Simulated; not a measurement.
# Two states of TlNiF6

```
Tl Ni F
1.0
     5.24347    0.00000    0.00000
    -2.70722   -5.03997    0.00000
     0.00000    0.00000   20.74252
Tl Ni F
1 1 6
Direct
  0.55844 0.37922 0.43424
  0.20238 0.75692 0.54499
  0.41814 0.65136 0.46423
  0.24288 0.46989 0.59021
  0.80077 0.56100 0.52729
  0.83797 0.20857 0.40979
  0.27617 0.12270 0.47872
  0.64666 0.02575 0.56391
```

Level: PBE, with U_eff = 3.46 eV on Ni d (all-electron-ortho-atomic projectors), dipole correction along c; 420 eV; 4×4×1 (shifted by 0, 0.5, 0 steps) mesh; gaussian occupations (width 0.0481 eV); the program, fixed geometry.

State A: Ni2 up, F4 up, F8 up (collinear spin). State B: no moments (no spin polarisation).

**Question.** Which state is lower, and how do they differ?

**Answer.** State A is lower by 165.1 meV an atom at zero smearing; in free energy at this smearing B lies +163.3 meV an atom from A.

```json
{"state": "A", "free energy (meV/atom)": "0.0", "largest moment in a small sphere (μB)": "1.74", "net moment (μB/cell)": "3.00", "gap on mesh (eV)": "0.10", "pressure (GPa)": "0.4", "largest force (eV/Å)": "10.28"}
{"state": "B", "free energy (meV/atom)": "163.3", "largest moment in a small sphere (μB)": "0.00", "net moment (μB/cell)": "0.00", "gap on mesh (eV)": "metal", "pressure (GPa)": "-0.2", "largest force (eV/Å)": "10.54"}
```

Origin: a slab in vacuum, so it need not be a known compound. Caveats: the exchange-correlation potential is rough where the density is thin; another magnetic order, which this cell may not hold, can open a gap; the k mesh is coarse if the cell is a metal; atoms or cell far from equilibrium; the gap is not wide against the smearing; stress is the mean over slab and vacuum; odd electron count without spin polarisation, so a magnetic state may lie lower.

Of two timed runs behind this (inputs of 8 atoms), the shorter took 68 s of wall time and the longer 71 s, on one thread (processor not recorded). The program was a development build.
